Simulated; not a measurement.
An input:

```yaml
crystal:
  lattice:
    - [-2.8359047195, 2.8359047195, 2.8359047195]
    - [2.8359047195, -2.8359047195, 2.8359047195]
    - [2.8359047195, 2.8359047195, -2.8359047195]
  atoms:
    - { symbol: Rb, position: [0.0, 0.0, 0.0] }
hamiltonian:
  xc: pbe0
  pseudopotentials:
    kind: paw
    paw:
      Rb: "pseudopotentials/Rb.paw"
basis:
  ecutwfc: 420
  fft_grid_basis: typed
kpoints:
  mp_grid: { grid: [4, 4, 4], shift: [0, 0, 0] }
magnetization:
  spin_polarized: false
scf:
  occupations: { method: fermi_dirac, width: 0.1 }
```

Output

```
Engine: dft, x86_64-unknown-linux-gnu
Pseudopotentials: kind: paw
Pseudopotential: Rb, paw, valence charge 9, recommended cutoff 420 eV (normal) 
Functional definition: PBE0
  parameter a = 0.25
  parameter kappa = 0.804
  parameter beta = 0.06672455060314922
  exchange = (1 - a)*pbe_x(kappa = kappa, mu = beta*pi^2/3) + a*exact_x
  correlation = pbe_c(beta = beta)
Crystal: 1 atoms, lattice volume = 91.229 Å³
Basis set: ecut = 420 eV, 1745 PW (Γ)
Bands: 9, of which v1, the nominal top of the filled ones, is band 5 counted from 1 (4 counted from 0)
Symmetry: 48 space group operations
Space group: Im-3m (ITA 229), of the structure as read, at distance tolerance 4.5e-5 Å
k-points: 8 of 64
Non-local potential: Rb, projectors of the file, l = 0: 3, l = 1: 2, l = 2: 2
PAW form: soft (Blöchl's): semilocal exchange-correlation on the pseudo side does not see the compensation charge
PAW frozen core: Rb, regenerated for the run's functional, and the local potential with it (the file was generated under x = pbe(κ = 0.804, μ = 0.2195149727645171), c = pbe(β = 0.06672455060314922))
PAW one-centre angular grid: Rb, 110 points (default); XC on 64 Gauss nodes
Initial density: superposition of atomic densities (neutral atoms: chi_scale 0, normalization atom), corrected by the library's trained network
Initial wavefunctions: pseudopotential atomic-orbital guess
Functional: x = pbe(κ = 0.804, μ = 0.2195149727645171), c = pbe(β = 0.06672455060314922), warm-up for x = 0.75 pbe(κ = 0.804, μ = 0.2195149727645171) + 0.25 exact, c = pbe(β = 0.06672455060314922)
SCF iter   1: F=—  HF=-3267.329521 eV  |F-HF|=—  |Δ(HF+E_count)|=         —  Δρ=6.46e-4  dr2=3.10e-4  ethr=1.77e-3  ⟨swp⟩=11.5  Hψ=450  notcnv=0
SCF iter   2: F=—  HF=-3267.329503 eV  |F-HF|=—  |Δ(HF+E_count)|=   1.77e-5  Δρ=3.47e-4  dr2=8.89e-5  ethr=3.44e-6  ⟨swp⟩=3.2  Hψ=164  notcnv=0
iter 3 solved again at ethr=3.80e-8 eV; its pass at ethr=9.88e-7 eV (dr2=3.42e-6 eV) is discarded
SCF iter   3: F=—  HF=-3267.329470 eV  |F-HF|=—  |Δ(HF+E_count)|=   3.31e-5  Δρ=7.67e-5  dr2=3.35e-6  ethr=3.80e-8  ⟨swp⟩=2.2  Hψ=264  notcnv=0
SCF iter   4: F=—  HF=-3267.329470 eV  |F-HF|=—  |Δ(HF+E_count)|=   2.19e-7  Δρ=2.13e-5  dr2=4.13e-7  ethr=3.72e-8  ⟨swp⟩=3.0  Hψ=129  notcnv=0
SCF iter   5: F=—  HF=-3267.329471 eV  |F-HF|=—  |Δ(HF+E_count)|=   8.24e-8  Δρ=1.24e-5  dr2=1.09e-7  ethr=4.59e-9  ⟨swp⟩=2.9  Hψ=132  notcnv=0
SCF iter   6: F=—  HF=-3267.329470 eV  |F-HF|=—  |Δ(HF+E_count)|=   9.64e-9  Δρ=1.56e-6  dr2=2.40e-9  ethr=1.21e-9  ⟨swp⟩=2.9  Hψ=138  notcnv=0
SCF iter   7: F=-3267.329470 eV  HF=-3267.329470 eV  |F-HF|=1.07e-10  |Δ(HF+E_count)|=  1.44e-10  Δρ=2.30e-7  dr2=1.10e-10  ethr=2.67e-11  ⟨swp⟩=3.1  Hψ=148  notcnv=0
SCF 1 converged in 7 iterations: F = -3267.329470 eV  dr2 = 1.10e-10
Initial density: handed on by an earlier stage of this run
Initial wavefunctions: those handed on with the density
Functional: x = 0.75 pbe(κ = 0.804, μ = 0.2195149727645171) + 0.25 exact, c = pbe(β = 0.06672455060314922)
Frozen-core exchange: fock
iter 1 solved again at ethr=3.02e-6 eV; its pass at ethr=1.00e-1 eV (dr2=2.72e-4 eV) is discarded
SCF iter   1: F=—  HF=-3269.563438 eV  |F-HF|=—  |Δ(HF+E_count)|=         —  Δρ=8.13e-4  dr2=4.02e-4  ethr=3.02e-6  ⟨swp⟩=6.2  Hψ=424  notcnv=0
SCF iter   2: F=—  HF=-3269.563520 eV  |F-HF|=—  |Δ(HF+E_count)|=   8.25e-5  Δρ=4.03e-4  dr2=1.80e-4  ethr=3.02e-6  ⟨swp⟩=2.0  Hψ=109  notcnv=0
SCF iter   3: F=—  HF=-3269.563554 eV  |F-HF|=—  |Δ(HF+E_count)|=   3.38e-5  Δρ=1.17e-5  dr2=1.06e-4  ethr=8.36e-7  ⟨swp⟩=2.6  Hψ=114  notcnv=0
SCF iter   4: F=—  HF=-3269.564734 eV  |F-HF|=—  |Δ(HF+E_count)|=   1.18e-3  Δρ=8.37e-5  dr2=7.64e-6  ethr=5.90e-10  ⟨swp⟩=5.5  Hψ=321  notcnv=0  defer=1
SCF iter   5: F=—  HF=-3269.564735 eV  |F-HF|=—  |Δ(HF+E_count)|=   5.94e-7  Δρ=1.37e-5  dr2=2.07e-6  ethr=5.90e-10  ⟨swp⟩=4.2  Hψ=222  notcnv=0  defer=1
SCF iter   6: F=-3269.564752 eV  HF=-3269.564752 eV  |F-HF|=2.95e-8  |Δ(HF+E_count)|=   1.68e-5  Δρ=1.23e-5  dr2=2.04e-7  ethr=5.90e-10  ⟨swp⟩=4.5  Hψ=222  notcnv=0  defer=1
SCF 2 stopped early in 6 iterations: F = -3269.564752 eV  dr2 = 2.04e-7
hybrid outer 1: dexx = +1.342e-3 eV, tail = 1.13e-6 eV
Frozen-core exchange: fock
SCF iter   1: F=—  HF=-3269.564748 eV  |F-HF|=—  |Δ(HF+E_count)|=         —  Δρ=1.66e-5  dr2=7.23e-7  ethr=6.29e-8  ⟨swp⟩=4.8  Hψ=208  notcnv=0
iter 2 solved again at ethr=7.14e-11 eV; its pass at ethr=2.44e-9 eV (dr2=6.42e-9 eV) is discarded
SCF iter   2: F=—  HF=-3269.564748 eV  |F-HF|=—  |Δ(HF+E_count)|=   8.39e-8  Δρ=4.21e-6  dr2=5.26e-7  ethr=7.14e-11  ⟨swp⟩=2.6  Hψ=248  notcnv=0
SCF iter   3: F=-3269.564757 eV  HF=-3269.564757 eV  |F-HF|=4.17e-8  |Δ(HF+E_count)|=   9.55e-6  Δρ=6.91e-6  dr2=5.70e-8  ethr=6.99e-11  ⟨swp⟩=4.2  Hψ=195  notcnv=0  defer=2
SCF 3 converged in 3 iterations: F = -3269.564757 eV  dr2 = 5.70e-8
hybrid outer 2: dexx = +2.759e-8 eV, tail = 1.26e-7 eV, Δε = 1.35e-3 eV (about 4.95e-4 eV left of the loop's levels)
hybrid SCF converged: 2 outer / 9 inner (+7 warm-up), last move |dexx| = 2.76e-8 eV, tail = 1.26e-7 eV
Stability not checked: this state was not tested for a lower state beside it, because the functional holds exact exchange (a hybrid, or Hartree-Fock), whose exchange loop this test does not read (fock_operator; see scf.lower_state_search)
Free energy (F): -3269.564757 eV
Frozen-core exchange: fock
Harris-Foulkes:  -3269.564757 eV  (|F-HF|=4.17e-8)
Internal energy: -3269.512708 eV  (E = F + TS)
E sigma→0 (E₀):  -3269.538733 eV
Entropy (-TS):   -0.052049 eV (-52.049 meV/atom)
Fermi energy:    1.949342 eV
--- Per-component energies (eV) ---
  E_band       = -135.651496
  E_kinetic    = 191.007237
  E_local      = -708.286174  (includes V_loc(G=0)·N_el)
  E_nonlocal   = 172.873369
  E_hartree    = 198.837033
  E_xc         = -99.719883
  E_vxc        = -104.388542  (∫ρ·V_xc dr)
  E_exx        = -22.948168  (= α·E_x^exact, valence–valence)
  E_paw        = -2626.730249  (= ΣΔE_a)
  E_vpaw       = -38.640317  (= ΣTr[D̂ρ^β])
  E_aug_tail   = -0.000001  (compensation charges beyond the density's cutoff)
  E_ewald      = -374.192525
  E_core_change = -0.353347  (= ΣΔE_core)
  E_smearing   = -0.052049  (= −TS)
  E_closure    = 0.000000  (closes the sum)
  Σ components = -3269.564757   (vs F -3269.564757, Δ=0.00e0)
--- Band table (eV; the first three rows and the last of 8) ---
  k-point 0: bands = ["-29.9168", "-12.7636", "-12.7636", "-12.7636", "-0.7820", "6.4608", "6.4608"]
  k-point 1: bands = ["-29.9146", "-12.8142", "-12.7797", "-12.7634", "0.1444", "5.0732", "5.7217"]
  k-point 2: bands = ["-29.9124", "-12.8626", "-12.7958", "-12.7630", "2.5604", "3.0140", "5.2602"]
  k-point 7: bands = ["-29.9089", "-12.8327", "-12.8327", "-12.8327", "3.7919", "3.7919", "5.7866"]
  guard bands above this table: 2 of the run's 9 bands. The solve was not asked for them (output.publish_guard_bands: true or output.eigenvalues: true publishes all)
```

The run behind this took 5.2 s (wall time) on 4 threads (processor not recorded). The program was a development build.
